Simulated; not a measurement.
# What DFT gives for GeRh2

```
Ge Rh
1.0
     7.46985   -0.12474    0.04908
    -0.08964    5.67504   -0.16836
     0.02593   -0.12379    3.97481
Ge Rh
4 8
Direct
  0.60684 0.66905 0.28363
  0.38206 0.26406 0.74392
  0.13565 0.81657 0.73403
  0.88838 0.24021 0.35585
  0.18010 0.03560 0.26201
  0.77614 0.96359 0.78617
  0.69456 0.44559 0.72296
  0.28624 0.56098 0.24620
  0.58581 0.10749 0.21339
  0.41389 0.80425 0.68437
  0.05810 0.32764 0.75495
  0.93391 0.69326 0.26615
```

Method: PBE, no spin polarisation; PAW, plane waves to 420 eV, 3×3×5 (shifted by 0.5, 0.5, 0 steps) mesh, fermi-dirac occupations (width 0.1 eV), atoms fixed.

(1) What is the formation energy?

(2) What do density and ELF say about some of the short contacts?

(3) Metal or insulator?

(4) Which atom feels the largest force, and which way?

Origin: a strained cell with displaced atoms, so it need not be a known compound. Caveats: the k mesh is coarse if the cell is a metal; atoms or cell far from equilibrium.

## Answers

(1) 0.01 eV an atom against the elements' usual phases (free molecules for gases, crystals otherwise, with no correction for O₂ or N₂), too near zero to call. Relaxing would lower it.

(2) Ge–Rh at 2.07 Å: least valence density 0.95 e/Å³ and ELF 0.41 there. Rh–Rh at 2.33 Å: least valence density 0.73 e/Å³ and ELF 0.28 there. These are pseudo-fields; inside the PAW spheres they differ from the all-electron ones.

(3) It is a metal, with about 9.4 states/eV a cell as the mean within 0.25 eV of the Fermi level, mostly Rh d (86 %).

(4) The largest is on Rh10: 8.57 eV/Å, components (6.09, 3.30, 5.05). It makes 130° with the line to a nearest neighbour, Ge3 at 2.09 Å.

Time and hardware: the run behind this (12 atoms in its input) took 73 s on 2 threads (processor not recorded). The program was a development build.
